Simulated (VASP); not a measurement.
# PbSe (Fm-3m) in VASP: further runs

PbSe is run at these levels: PBEsol; tasks: single point, relaxation of cell and atoms.

All numbers are computed with VASP 6.6.1; they aren't measurements. Logs are shortened: lines on timing, memory, paths and dates and some standing lists are left out, and cuts for length are marked.

**The experiment to reproduce.**

From a printed reference work, monograph, for a bulk crystal of PbSe at 4.2 K: band gap 0.15 eV (direct).

The runs below are set against these values where they give the same quantity.

**1. The cell of the first run**

Symmetry: Fm-3m, No. 225, cubic system. Conventional cell: a = 6.103 Å, b = 6.103 Å, c = 6.103 Å, α = 90.00°, β = 90.00°, γ = 90.00°. Within 4.0 Å of Pb (site symmetry m-3m) lie 6 Se at 3.05 Å. Within 4.0 Å of Se (site symmetry m-3m) lie 6 Pb at 3.05 Å.

**2. Single point, PBEsol**

The input, INCAR:

```
PREC = Accurate
ENCUT = 520
EDIFF = 1E-6
ISMEAR = 0
SIGMA = 0.01
LREAL = False
LASPH = True
NELM = 60
ALGO = Normal
ISIF = 2
LWAVE = False
LCHARG = False
GGA = PS
NBANDS = 17
```

The input, KPOINTS:

```
regular mesh
0
Gamma
  10 10 10
```

The input, POSCAR:

```
PbSe
1.0
    0.0000000000      3.0515521522      3.0515521522
    3.0515521522      0.0000000000      3.0515521522
    3.0515521522      3.0515521522      0.0000000000
Pb Se
1 1
Direct
    0.0000000000      0.0000000000      0.0000000000
    0.5000000000      0.5000000000      0.5000000000
```

Potentials or basis: VASP PAW PBE potentials, release 64 (Pb_d, Se).

Launch:

```bash
$ cat potpaw_PBE.64/Pb_d/POTCAR potpaw_PBE.64/Se/POTCAR > POTCAR
$ mpirun -np 1 vasp_std > vasp.out
```

OUTCAR:

```text
PREC = Accurate
   ENCUT = 520
   EDIFF = 1E-6
   ISMEAR = 0
   LREAL = False
   LASPH = True
   NELM = 60
   ISIF = 2
   GGA = PS

 ion  position               nearest neighbor table
   1  0.000  0.000  0.000-   2 3.05   2 3.05   2 3.05   2 3.05   2 3.05   2 3.05
   2  0.500  0.500  0.500-   1 3.05   1 3.05   1 3.05   1 3.05   1 3.05   1 3.05

  LATTYP: Found a face centered cubic cell.
 ALAT       =     6.1031043044

  Lattice vectors:

 A1 = (   0.0000000000,   3.0515521522,   3.0515521522)
 A2 = (   3.0515521522,   0.0000000000,   3.0515521522)
 A3 = (   3.0515521522,   3.0515521522,   0.0000000000)

Analysis of symmetry for initial positions (statically):
=====================================================================
 Subroutine PRICEL returns:
 Original cell was already a primitive cell.

 Routine SETGRP: Setting up the symmetry group for a
 face centered cubic supercell.

 Subroutine GETGRP returns: Found 48 space group operations
 (whereof 48 operations were pure point group operations)
 out of a pool of 48 trial point group operations.

The static configuration has the point symmetry O_h .

Analysis of symmetry for dynamics (positions and initial velocities):
=====================================================================
 Subroutine PRICEL returns:
 Original cell was already a primitive cell.

 Routine SETGRP: Setting up the symmetry group for a
 face centered cubic supercell.

 Subroutine GETGRP returns: Found 48 space group operations
 (whereof 48 operations were pure point group operations)
 out of a pool of 48 trial point group operations.

The dynamic configuration has the point symmetry O_h .

 Subroutine INISYM returns: Found 48 space group operations
 (whereof 48 operations are pure point group operations),
 and found     1 'primitive' translations

----------------------------------------------------------------------------------------

                                     Primitive cell

  volume of cell :      56.8319

  direct lattice vectors                    reciprocal lattice vectors
     0.000000000  3.051552152  3.051552152    -0.163851042  0.163851042  0.163851042
     3.051552152  0.000000000  3.051552152     0.163851042 -0.163851042  0.163851042
     3.051552152  3.051552152  0.000000000     0.163851042  0.163851042 -0.163851042

  length of vectors
     4.315546440  4.315546440  4.315546440     0.283798330  0.283798330  0.283798330

  position of ions in fractional coordinates (direct lattice)
     0.000000000  0.000000000  0.000000000
     0.500000000  0.500000000  0.500000000

  ion indices of the primitive-cell ions
   primitive index   ion index
                 1           1
                 2           2

----------------------------------------------------------------------------------------

 KPOINTS: regular mesh

Automatic generation of k-mesh.
 Grid dimensions read from file:
 generate k-points for:   10   10   10

 Generating k-lattice:

  Cartesian coordinates                     Fractional coordinates (reciprocal lattice)
    -0.016385104  0.016385104  0.016385104     0.100000000  0.000000000  0.000000000
     0.016385104 -0.016385104  0.016385104     0.000000000  0.100000000  0.000000000
     0.016385104  0.016385104 -0.016385104     0.000000000  0.000000000  0.100000000

  Length of vectors
     0.028379833  0.028379833  0.028379833

  Shift w.r.t. Gamma in fractional coordinates (k-lattice)
     0.000000000  0.000000000  0.000000000

 Subroutine IBZKPT returns following result:
 ===========================================

 Found     47 irreducible k-points:

 Following reciprocal coordinates:
            Coordinates               Weight
  0.000000  0.000000  0.000000      1.000000
  0.100000  0.000000  0.000000      8.000000
  0.200000  0.000000  0.000000      8.000000
  0.300000  0.000000  0.000000      8.000000
  0.400000  0.000000  0.000000      8.000000
  0.500000  0.000000  0.000000      4.000000
[... 16 lines left out ...]
  0.300000  0.300000  0.000000      6.000000
  0.400000  0.300000  0.000000     24.000000
 [... further k-points ...]
   k-points           NKPTS =     47   k-points in BZ     NKDIM =     47   number of bands    NBANDS=     17
   number of dos      NEDOS =    301   number of ions     NIONS =      2
   total plane-waves  NPLWV =  32768
   dimension x,y,z NGX =    32 NGY =   32 NGZ =   32
   dimension x,y,z NGXF=    64 NGYF=   64 NGZF=   64
   ions per type =               1   1
   NGX,Y,Z   is equivalent  to a cutoff of  12.33, 12.33, 12.33 a.u.
   NGXF,Y,Z  is equivalent  to a cutoff of  24.65, 24.65, 24.65 a.u.
 SYSTEM =  unknown system
   PREC   = accura    normal or accurate (medium, high low for compatibility)
   ISTART =      0    job   : 0-new  1-cont  2-samecut
   ICHARG =      2    charge: 1-file 2-atom 10-const
   ISPIN  =      1    spin polarized calculation?
   LNONCOLLINEAR =      F non collinear calculations
   LSORBIT =      F    spin-orbit coupling
   LASPH  =      T    aspherical Exc in radial PAW
   ENCUT  =  520.0 eV  38.22 Ry    6.18 a.u.   8.02  8.02  8.02*2*pi/ulx,y,z
   NELM   =     60;   NELMIN=  2; NELMDL= -5     # of ELM steps
   EDIFF  = 0.1E-05   stopping-criterion for ELM
   LREAL  =      F    real-space projection
   EDIFFG = 0.1E-04   stopping-criterion for IOM
   NSW    =      0    number of steps for IOM
   IBRION =     -1    ionic relax: 0-MD 1-quasi-New 2-CG
   NFREE  =      0    steps in history (QN), initial steepest desc. (CG)
   ISIF   =      2    stress and relaxation
   ISYM   =      2    0-nonsym 1-usesym 2-fastsym
   POTIM  = 0.5000    time-step for ionic-motion
   TEBEG  =    0.0;   TEEND  =   0.0 temperature during run
   PSTRESS=    0.0 pullay stress
   NELECT =      20.0000    total number of electrons
   NUPDOWN=      -1.0000    fix difference up-down
   EMIN   =  10.00;   EMAX   =-10.00  energy-range for DOS
   EFERMI =   0.00;   METHOD = LEGACY
   ISMEAR =     0;   SIGMA  =   0.01  broadening in eV -4-tet -1-fermi 0-gaus
   EFERMI_NEDOS =   21; number of points for ismear=-14 and -15
   IALGO  =     38    algorithm
   IMIX   =      4    mixing-type and parameters
     AMIX     =   0.40;   BMIX     =  1.00
     AMIX_MAG =   1.60;   BMIX_MAG =  1.00
  volume/ion in A,a.u.               =      28.42       191.76
  Fermi-wavevector in a.u.,A,eV,Ry     =   1.155812  2.184169 18.176056  1.335902
  Thomas-Fermi vector in A             =   2.292438
   LORBIT       =      0    0 simple, 1 ext, 2 COOP (PROOUT), +10 PAW based schemes
   GGA     = PS    functional components
   LHFCALC =     F    Hartree Fock is set to
   AEXX    =    0.0000 exact exchange contribution
   IVDW    =     0    specifies the selected vdW correction
   LEPSILON=     F    determine dielectric tensor
   LRPA    =     F    only Hartree local field effects (RPA)
 non-spin polarized calculation
 Gauss-broadening in eV      SIGMA  =   0.01
  energy-cutoff  :      520.00
  volume of cell :       56.83
 maximum number of plane-waves:      1544
   NGX = 17   NGY = 17   NGZ = 17

 number of electron      20.0000003 magnetization

 Free energy of the ion-electron system (eV)
  ---------------------------------------------------
  ext. energy  EPLUGINS =         0.00000000
  ---------------------------------------------------
  free energy    TOTEN  =        -8.91665228 eV

  energy without entropy =       -8.91665228  energy(sigma->0) =       -8.91665228

 E-fermi :   5.0811     XC(G=0):  -9.7599

 val. band max:        5.0294590126   @ k =   0.5000   0.0000   0.0000
 cond. band min:       5.2014787231   @ k =   0.5000   0.0000   0.0000
 fundamental gap:      0.1720197105
 Fermi energy:         5.0811245181

 k-point     1 :       0.0000    0.0000    0.0000
  band No.  band energies     occupation
      1     -11.7390      2.00000
      2     -11.7390      2.00000
      3     -11.7390      2.00000
      4     -11.7378      2.00000
      5     -11.7378      2.00000
      6      -8.6605      2.00000
[... 9 lines left out ...]
     16      11.4509      0.00000
     17      12.9962      0.00000

 k-point     2 :       0.1000    0.0000    0.0000
  band No.  band energies     occupation
      1     -11.7406      2.00000
      2     -11.7406      2.00000
      3     -11.7387      2.00000
      4     -11.7355      2.00000
      5     -11.7355      2.00000
      6      -8.5825      2.00000
[... 9 lines left out ...]
     16      11.6833      0.00000
     17      13.8444      0.00000

 k-point     3 :       0.2000    0.0000    0.0000
  band No.  band energies     occupation
      1     -11.7471      2.00000
      2     -11.7471      2.00000
      3     -11.7378      2.00000
      4     -11.7268      2.00000
      5     -11.7268      2.00000
      6      -8.3599      2.00000
[... 9 lines left out ...]
     16      12.2666      0.00000
     17      15.3331      0.00000

 k-point     4 :       0.3000    0.0000    0.0000
  band No.  band energies     occupation
      1     -11.7551      2.00000
      2     -11.7551      2.00000
      3     -11.7370      2.00000
      4     -11.7160      2.00000
      5     -11.7160      2.00000
      6      -8.0353      2.00000
[... 9 lines left out ...]
     16      13.1513      0.00000
     17      16.7341      0.00000
[... 343 lines left out ...]
      1     -11.7622      2.00000
      2     -11.7540      2.00000
      3     -11.7339      2.00000
      4     -11.7217      2.00000
      5     -11.7148      2.00000
      6      -7.9167      2.00000
[... 9 lines left out ...]
     16      14.4936      0.00000
     17      15.1515      0.00000

 k-point    23 :       0.3000    0.3000    0.0000
  band No.  band energies     occupation
      1     -11.8136      2.00000
      2     -11.7518      2.00000
      3     -11.7247      2.00000
      4     -11.7086      2.00000
      5     -11.7086      2.00000
      6      -7.7969      2.00000
[... 9 lines left out ...]
     16      15.0344      0.00000
     17      15.5334      0.00000

 k-point    24 :       0.4000    0.3000    0.0000
  band No.  band energies     occupation
      1     -11.8321      2.00000
      2     -11.7518      2.00000
      3     -11.7261      2.00000
      4     -11.7036      2.00000
      5     -11.7010      2.00000
      6      -7.5397      2.00000
[... 9 lines left out ...]
     16      15.7343      0.00000
     17      16.4530      0.00000

 [... further k-points ...]
[... 5 lines left out ...]
  --------------------------------------------------------------------------------------
  -------------------------------------------------------------------------------------
  Total       -0.0045215     -0.0045215     -0.0045215     -0.0000000      0.0000000      0.0000000
  in kB       -0.1274678     -0.1274678     -0.1274678     -0.0000000      0.0000000      0.0000000
  external PRESSURE =      -0.1274678 kB  Pullay stress =       0.0000000 kB

 VOLUME and BASIS-vectors are now :
 -----------------------------------------------------------------------------
  energy-cutoff  :      520.00
  volume of cell :       56.83
      direct lattice vectors                 reciprocal lattice vectors
     0.000000000  3.051552152  3.051552152    -0.163851042  0.163851042  0.163851042
     3.051552152  0.000000000  3.051552152     0.163851042 -0.163851042  0.163851042
     3.051552152  3.051552152  0.000000000     0.163851042  0.163851042 -0.163851042

 POSITION                                       TOTAL-FORCE (eV/Angst)
 -----------------------------------------------------------------------------------
      0.00000      0.00000      0.00000         0.000000     -0.000000      0.000000
      3.05155      3.05155      3.05155        -0.000000      0.000000     -0.000000
 -----------------------------------------------------------------------------------
    total drift:                                0.000000     -0.000000     -0.000000

  FREE ENERGIE OF THE ION-ELECTRON SYSTEM (eV)
  ---------------------------------------------------
  free  energy   TOTEN  =        -8.9166522804 eV

  energy  without entropy=       -8.9166522804  energy(sigma->0) =       -8.91665228
```

Run time: 73 s. Hardware: 1 thread of Intel Xeon 8259CL, shared host; peak memory 0.17 GiB.

Results:

| Property | Result |
| --- | --- |
| Free energy | -8.9167 eV |
| Pressure | 0.0 GPa |
| Band gap on the k mesh | 0.17 eV |

Levels at points of the mesh, in eV from the valence-band top:
```
           k point  band 6  band 7  band 8  band 9  band 10  band 11  band 12  band 13  band 14  band 15
(0.00, 0.00, 0.00)  -13.69   -6.32   -1.92   -1.92    -1.92     4.69     4.69     4.69     6.42     6.42
(0.50, 0.00, 0.00)  -12.59   -8.89   -1.50   -1.50     0.00     0.17     1.62     1.62     8.42    10.11
(0.50, 0.50, 0.00)  -12.20   -7.43   -5.11   -3.31    -3.31     3.54     5.61     5.61     6.04    11.31
```

Caveat: the PAW data sets were made with another functional, which shifts forces and pressure a little; spin-orbit coupling is left out, which moves the levels of the heavy elements.

**3. Relaxation of cell and atoms, PBEsol**

This run uses another cell than the first one, of 28.67 Å³/atom.

The input, INCAR:

```
  PREC = Accurate
  ENCUT = 600
  EDIFF = 1E-6
  ISMEAR = 0
  SIGMA = 0.01
  LREAL = False
  LASPH = True
  NELM = 100
  ALGO = Normal
  ISIF = 3
  LWAVE = False
  LCHARG = False
  GGA = PS
  IBRION = 2
  NSW = 100
  EDIFFG = -0.005
```

KPOINTS is that of step 2.

The input, POSCAR:

```
PbSe
1.0
    0.0000000000      3.0606500000      3.0606500000
    3.0606500000      0.0000000000      3.0606500000
    3.0606500000      3.0606500000      0.0000000000
Pb Se
1 1
Direct
    0.0000000000      0.0000000000      0.0000000000
    0.5000000000      0.5000000000      0.5000000000
```

Potentials or basis: VASP PAW PBE potentials, release 64 (Pb_d, Se).

Launch:

```bash
$ cat potpaw_PBE.64/Pb_d/POTCAR potpaw_PBE.64/Se/POTCAR > POTCAR
$ mpirun -np 1 vasp_std > vasp.out
```

Run time: 3 min. Hardware: 1 thread of Intel Xeon 8259CL, shared host; peak memory 0.2 GiB.

It converged, with:

```yaml
Free_energy: -8.9168 eV
Relaxed_volume: 28.44 Å³/atom
Relaxed_cell: a = 4.317 Å, b = 4.317 Å, c = 4.317 Å, α = 60.00°, β = 60.00°, γ = 60.00°
Space_group_after_relaxing_to_0.1_Å: Fm-3m (No. 225)
Energy_gained_by_relaxing: 0.3 meV/atom
Ionic_steps: 3
Pressure_after_relaxing: 0.0 GPa
Band_gap_on_the_k_mesh: 0.17 eV
```

Step by step:
| step | energy change (eV) | largest force (eV/Å) | pressure (GPa) | volume (Å³) |
| --- | --- | --- | --- | --- |
| 1 | 0.0000 | 0.0000 | -0.45 | 57.34 |
| 2 | -0.0005 | 0.0000 | 0.18 | 56.68 |
| 3 | -0.0007 | 0.0000 | 0.00 | 56.87 |

Final structure:
```xyz
2
Lattice="0.0000 3.0523 3.0523 3.0523 0.0000 3.0523 3.0523 3.0523 0.0000" Properties=species:S:1:pos:R:3 pbc="T T T"
Pb    0.0000    0.0000    0.0000
Se    3.0523    3.0523    3.0523
```

Levels at points of the mesh, in eV from the valence-band top:
```
           k point  band 6  band 7  band 8  band 9  band 10  band 11  band 12  band 13  band 14
(0.00, 0.00, 0.00)  -13.68   -6.33   -1.91   -1.91    -1.91     4.69     4.69     4.69     6.42
(0.50, 0.00, 0.00)  -12.59   -8.89   -1.50   -1.50     0.00     0.17     1.63     1.63     8.42
(0.50, 0.50, 0.00)  -12.20   -7.43   -5.10   -3.31    -3.31     3.54     5.61     5.61     6.04
```

Caveat: the PAW data sets were made with another functional, which shifts forces and pressure a little; spin-orbit coupling is left out, which moves the levels of the heavy elements. A k mesh can miss the band edges.

**4. Against experiment**

Step 2. Measured gap of PbSe: 0.15 eV (direct; 4.2 K; a printed reference work, monograph). This calculation gives 0.17 eV (+0.02 eV). 2 values of this kind are on record (0.15 to 0.28 eV); this one was drawn at random. Spin-orbit coupling on Pb, Se is left out. The value is that of PBEsol on a finite k mesh, which can miss the band edges, without temperature or zero-point motion.
